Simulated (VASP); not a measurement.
# MgSe in VASP: work function with PBE

Aim: the work function of MgSe with PBE.

All numbers are computed with VASP 6.6.1; they aren't measurements. Logs are shortened: lines on timing, memory, paths and dates and some standing lists are left out, and cuts for length are marked.

**1. Starting point**

The cell holds a slab with vacuum, 8 atoms: a = 3.892 Å, b = 3.892 Å, c = 22.257 Å, α = 90.00°, β = 90.00°, γ = 90.00°.

The cell was built by a generator and needn't be a form met in nature.

**2. Work function, PBE**

The input, INCAR:

```
SYSTEM = MgSe
PREC = Accurate
ENCUT = 520
EDIFF = 1E-7
ISMEAR = 0
SIGMA = 0.03
LREAL = .FALSE.
LASPH = .TRUE.
NELM = 100
ALGO = Normal
ISIF = 2
LWAVE = .FALSE.
LCHARG = .TRUE.
LDIPOL = .TRUE.
IDIPOL = 3
DIPOL = 0.5 0.5 0.500
GGA = PE
LVHAR = .TRUE.
LVACPOTAV = .TRUE.
KPAR = 2
```

The input, KPOINTS:

```
regular mesh
0
G
  7 7 1
  0 0 0
```

The input, POSCAR:

```
MgSe                                    
1.0
    3.8921703300      0.0000000000      0.0000000000
    0.0000000000      3.8921703300      0.0000000000
    0.0000000000      0.0000000000     22.2565400000
  Mg              Se            
     4     4
Direct
     0.0000000000000000    0.0000000000000000    0.3227356427718488
     0.5000000000000000    0.5000000000000000    0.4322357626480139
     0.0000000000000000    0.0000000000000000    0.5677642373519861
     0.5000000000000000    0.5000000000000000    0.6772643572281513
     0.5000000000000000    0.5000000000000000    0.3092422210468517
     0.0000000000000000    0.0000000000000000    0.4408594616226451
     0.5000000000000000    0.5000000000000000    0.5591405383773551
     0.0000000000000000    0.0000000000000000    0.6907577789531485
```

Potentials or basis: VASP PAW PBE potentials, release 64 (Mg, Se).

Started as:

```sh
$ cat potpaw_PBE.64/Mg/POTCAR potpaw_PBE.64/Se/POTCAR > POTCAR
$ mpirun -np 2 vasp_std > vasp.out
```

OUTCAR:

```text
SYSTEM = MgSe
   PREC = Accurate
   ENCUT = 520
   EDIFF = 1E-7
   ISMEAR = 0
   LREAL = .FALSE.
   LASPH = .TRUE.
   NELM = 100
   ISIF = 2
   GGA = PE

 ion  position               nearest neighbor table
   1  0.000  0.000  0.323-   6 2.63   5 2.77   5 2.77   5 2.77   5 2.77
   2  0.500  0.500  0.432-   5 2.74   6 2.76   6 2.76   6 2.76   6 2.76   7 2.82
   3  0.000  0.000  0.568-   8 2.74   7 2.76   7 2.76   7 2.76   7 2.76   6 2.82
   4  0.500  0.500  0.677-   7 2.63   8 2.77   8 2.77   8 2.77   8 2.77
   5  0.500  0.500  0.309-   2 2.74   1 2.77   1 2.77   1 2.77   1 2.77
   6  0.000  0.000  0.441-   1 2.63   2 2.76   2 2.76   2 2.76   2 2.76   3 2.82
   7  0.500  0.500  0.559-   4 2.63   3 2.76   3 2.76   3 2.76   3 2.76   2 2.82
   8  0.000  0.000  0.691-   3 2.74   4 2.77   4 2.77   4 2.77   4 2.77

  LATTYP: Found a simple tetragonal cell.
 ALAT       =     3.8921703300
 C/A-ratio  =     5.7182852016

  Lattice vectors:

 A1 = (   3.8921703300,   0.0000000000,   0.0000000000)
 A2 = (   0.0000000000,   3.8921703300,   0.0000000000)
 A3 = (   0.0000000000,   0.0000000000,  22.2565400000)

Analysis of symmetry for initial positions (statically):
=====================================================================
 Subroutine PRICEL returns:
 Original cell was already a primitive cell.

 Routine SETGRP: Setting up the symmetry group for a
 simple tetragonal supercell.

 Subroutine GETGRP returns: Found 16 space group operations
 (whereof  8 operations were pure point group operations)
 out of a pool of 16 trial point group operations.

The static configuration has the point symmetry C_4v.
 The point group associated with its full space group is D_4h.

Analysis of symmetry for dynamics (positions and initial velocities):
=====================================================================
 Subroutine PRICEL returns:
 Original cell was already a primitive cell.

 Routine SETGRP: Setting up the symmetry group for a
 simple tetragonal supercell.

 Subroutine GETGRP returns: Found 16 space group operations
 (whereof  8 operations were pure point group operations)
 out of a pool of 16 trial point group operations.

The dynamic configuration has the point symmetry C_4v.
 The point group associated with its full space group is D_4h.

 Subroutine INISYM returns: Found 16 space group operations
 (whereof  8 operations are pure point group operations),
 and found     1 'primitive' translations

----------------------------------------------------------------------------------------

                                     Primitive cell

  volume of cell :     337.1641

  direct lattice vectors                    reciprocal lattice vectors
     3.892170330  0.000000000  0.000000000     0.256926063  0.000000000  0.000000000
     0.000000000  3.892170330  0.000000000     0.000000000  0.256926063  0.000000000
     0.000000000  0.000000000 22.256540000     0.000000000  0.000000000  0.044930614

  length of vectors
     3.892170330  3.892170330 22.256540000     0.256926063  0.256926063  0.044930614

  position of ions in fractional coordinates (direct lattice)
     0.000000000  0.000000000  0.322735643
     0.500000000  0.500000000  0.432235763
     0.000000000  0.000000000  0.567764237
     0.500000000  0.500000000  0.677264357
     0.500000000  0.500000000  0.309242221
     0.000000000  0.000000000  0.440859462
     0.500000000  0.500000000  0.559140538
     0.000000000  0.000000000  0.690757779

  ion indices of the primitive-cell ions
   primitive index   ion index
                 1           1
                 2           2
                 3           3
                 4           4
                 5           5
                 6           6
                 7           7
                 8           8

----------------------------------------------------------------------------------------

 KPOINTS: regular mesh

Automatic generation of k-mesh.
 Grid dimensions read from file:
 generate k-points for:    7    7    1

 Generating k-lattice:

  Cartesian coordinates                     Fractional coordinates (reciprocal lattice)
     0.036703723  0.000000000  0.000000000     0.142857143  0.000000000  0.000000000
     0.000000000  0.036703723  0.000000000     0.000000000  0.142857143  0.000000000
     0.000000000  0.000000000  0.044930614     0.000000000  0.000000000  1.000000000

  Length of vectors
     0.036703723  0.036703723  0.044930614

  Shift w.r.t. Gamma in fractional coordinates (k-lattice)
     0.000000000  0.000000000  0.000000000

 Subroutine IBZKPT returns following result:
 ===========================================

 Found     10 irreducible k-points:

 Following reciprocal coordinates:
            Coordinates               Weight
  0.000000  0.000000  0.000000      1.000000
  0.142857  0.000000  0.000000      4.000000
  0.285714  0.000000  0.000000      4.000000
  0.428571  0.000000  0.000000      4.000000
  0.142857  0.142857  0.000000      4.000000
  0.285714  0.142857  0.000000      8.000000
  0.428571  0.142857  0.000000      8.000000
  0.285714  0.285714  0.000000      4.000000
  0.428571  0.285714  0.000000      8.000000
  0.428571  0.428571  0.000000      4.000000
   k-points           NKPTS =     10   k-points in BZ     NKDIM =     10   number of bands    NBANDS=     21
   number of dos      NEDOS =    301   number of ions     NIONS =      8
   total plane-waves  NPLWV = 151200
   dimension x,y,z NGX =    30 NGY =   30 NGZ =  168
   dimension x,y,z NGXF=    60 NGYF=   60 NGZF=  336
   ions per type =               4   4
   NGX,Y,Z   is equivalent  to a cutoff of  12.81, 12.81, 12.55 a.u.
   NGXF,Y,Z  is equivalent  to a cutoff of  25.63, 25.63, 25.10 a.u.
 SYSTEM =  MgSe
   PREC   = accura    normal or accurate (medium, high low for compatibility)
   ISTART =      0    job   : 0-new  1-cont  2-samecut
   ICHARG =      2    charge: 1-file 2-atom 10-const
   ISPIN  =      1    spin polarized calculation?
   LNONCOLLINEAR =      F non collinear calculations
   LSORBIT =      F    spin-orbit coupling
   LASPH  =      T    aspherical Exc in radial PAW
   ENCUT  =  520.0 eV  38.22 Ry    6.18 a.u.   7.24  7.24 41.38*2*pi/ulx,y,z
   NELM   =    100;   NELMIN=  2; NELMDL= -5     # of ELM steps
   EDIFF  = 0.1E-06   stopping-criterion for ELM
   LREAL  =      F    real-space projection
   EDIFFG = 0.1E-05   stopping-criterion for IOM
   NSW    =      0    number of steps for IOM
   IBRION =     -1    ionic relax: 0-MD 1-quasi-New 2-CG
   NFREE  =      0    steps in history (QN), initial steepest desc. (CG)
   ISIF   =      2    stress and relaxation
   ISYM   =      2    0-nonsym 1-usesym 2-fastsym
   POTIM  = 0.5000    time-step for ionic-motion
   TEBEG  =    0.0;   TEEND  =   0.0 temperature during run
   PSTRESS=    0.0 pullay stress
   NELECT =      32.0000    total number of electrons
   NUPDOWN=      -1.0000    fix difference up-down
   EMIN   =  10.00;   EMAX   =-10.00  energy-range for DOS
   EFERMI =   0.00;   METHOD = LEGACY
   ISMEAR =     0;   SIGMA  =   0.03  broadening in eV -4-tet -1-fermi 0-gaus
   EFERMI_NEDOS =   21; number of points for ismear=-14 and -15
   IALGO  =     38    algorithm
   IMIX   =      4    mixing-type and parameters
     AMIX     =   0.40;   BMIX     =  1.00
     AMIX_MAG =   1.60;   BMIX_MAG =  1.00
  volume/ion in A,a.u.               =      42.15       284.41
  Fermi-wavevector in a.u.,A,eV,Ry     =   0.746754  1.411161  7.587179  0.557642
  Thomas-Fermi vector in A             =   1.842650
   LORBIT       =      0    0 simple, 1 ext, 2 COOP (PROOUT), +10 PAW based schemes
   GGA     = PE    functional components
   LHFCALC =     F    Hartree Fock is set to
   AEXX    =    0.0000 exact exchange contribution
   IVDW    =     0    specifies the selected vdW correction
   LEPSILON=     F    determine dielectric tensor
   LRPA    =     F    only Hartree local field effects (RPA)
 non-spin polarized calculation
 Gauss-broadening in eV      SIGMA  =   0.03
  energy-cutoff  :      520.00
  volume of cell :      337.16
 maximum number of plane-waves:      9096
 NGX is ok and might be reduce to    30
   NGX = 15   NGY = 15   NGZ = 83

 dipolmoment           0.000000      0.000000      0.000000 electrons x Angstroem

 number of electron      32.0000002 magnetization

 dipolmoment           0.000000      0.000000     -0.000000 electrons x Angstroem

 Free energy of the ion-electron system (eV)
  ---------------------------------------------------
  ext. energy  EPLUGINS =         0.00000000
  ---------------------------------------------------
  free energy    TOTEN  =       -29.38526563 eV

  energy without entropy =      -29.38526563  energy(sigma->0) =      -29.38526563

 E-fermi :  -1.1584     XC(G=0):  -5.2405

 val. band max:       -1.3107000322   @ k =   0.1429   0.0000   0.0000
 cond. band min:       0.8730023764   @ k =   0.4286   0.4286   0.0000
 fundamental gap:      2.1837024086
 Fermi energy:        -1.1583670664

 k-point     1 :       0.0000    0.0000    0.0000
  band No.  band energies     occupation
      1     -13.7971      2.00000
      2     -13.3235      2.00000
      3     -12.9125      2.00000
      4     -12.6699      2.00000
      5      -4.9625      2.00000
      6      -4.0443      2.00000
[... 13 lines left out ...]
     20       2.3050      0.00000
     21       3.0945      0.00000

 k-point     2 :       0.1429    0.0000    0.0000
  band No.  band energies     occupation
      1     -13.6944      2.00000
      2     -13.2407      2.00000
      3     -12.8507      2.00000
      4     -12.6419      2.00000
      5      -4.8978      2.00000
      6      -4.2994      2.00000
[... 13 lines left out ...]
     20       2.7045      0.00000
     21       3.7222      0.00000
[... 151 lines left out ...]
      5      -5.0654      2.00000
      6      -5.0224      2.00000
[... 13 lines left out ...]
     20       2.5682      0.00000
     21       3.9933      0.00000

 k-point    10 :       0.4286    0.4286    0.0000
  band No.  band energies     occupation
      1     -12.6725      2.00000
      2     -12.6237      2.00000
      3     -12.3040      2.00000
      4     -12.3021      2.00000
      5      -4.9857      2.00000
      6      -4.9808      2.00000
[... 13 lines left out ...]
     20       2.1763      0.00000
     21       3.3786      0.00000

------------------------ aborting loop because EDIFF is reached ----------------------------------------

  FORCE on cell =-STRESS in cart. coord.  units (eV):
  Direction    XX          YY          ZZ          XY          YZ          ZX
  --------------------------------------------------------------------------------------
  -------------------------------------------------------------------------------------
  Total       -2.6067643     -2.6067643      0.0006103      0.0000000      0.0000000      0.0000000
  in kB      -12.3871395    -12.3871395      0.0029001      0.0000000      0.0000000      0.0000000
  external PRESSURE =      -8.2571263 kB  Pullay stress =       0.0000000 kB

 VOLUME and BASIS-vectors are now :
 -----------------------------------------------------------------------------
  energy-cutoff  :      520.00
  volume of cell :      337.16
      direct lattice vectors                 reciprocal lattice vectors
     3.892170330  0.000000000  0.000000000     0.256926063  0.000000000  0.000000000
     0.000000000  3.892170330  0.000000000     0.000000000  0.256926063  0.000000000
     0.000000000  0.000000000 22.256540000     0.000000000  0.000000000  0.044930614

 POSITION                                       TOTAL-FORCE (eV/Angst)
 -----------------------------------------------------------------------------------
      0.00000      0.00000      7.18298         0.000000      0.000000     -0.007605
      1.94609      1.94609      9.62007        -0.000000      0.000000      0.001357
      0.00000      0.00000     12.63647         0.000000      0.000000     -0.001357
      1.94609      1.94609     15.07356        -0.000000      0.000000      0.007605
      1.94609      1.94609      6.88266         0.000000     -0.000000      0.008394
      0.00000      0.00000      9.81201         0.000000     -0.000000     -0.009916
      1.94609      1.94609     12.44453        -0.000000      0.000000      0.009916
      0.00000      0.00000     15.37388         0.000000      0.000000     -0.008394
 -----------------------------------------------------------------------------------
    total drift:                                0.000000      0.000000     -0.000000

  FREE ENERGIE OF THE ION-ELECTRON SYSTEM (eV)
  ---------------------------------------------------
  free  energy   TOTEN  =       -29.3852656295 eV

  energy  without entropy=      -29.3852656295  energy(sigma->0) =      -29.38526563

 vacuum level on the upper side and lower side of the slab         4.103         4.103
```

Run time: 48 s. Hardware: 2 MPI ranks of Intel Xeon Platinum 8559C (Emerald Rapids), shared host; peak memory 0.37 GiB.

What came out:

```yaml
Free_energy: -29.3853 eV
Largest_force: 0.010 eV/Å
Band_gap_on_the_k_mesh: 2.18 eV, indirect (least direct gap 2.25 eV)
Ionisation_potential_of_the_upper_face: 5.41 eV
```

Forces on the atoms (eV/Å):
```
Mg   0.000  0.000 -0.008
Mg   0.000  0.000  0.001
Mg   0.000  0.000 -0.001
Mg   0.000  0.000  0.008
Se   0.000  0.000  0.008
Se   0.000  0.000 -0.010
Se   0.000  0.000  0.010
Se   0.000  0.000 -0.008
```

Levels at points of the mesh, in eV from the valence-band top:
```csv
k point,band 14,band 15,band 16,band 17,band 18,band 19
"(0.00, 0.00, 0.00)",-0.41,-0.01,-0.01,2.24,2.25,3.21
```
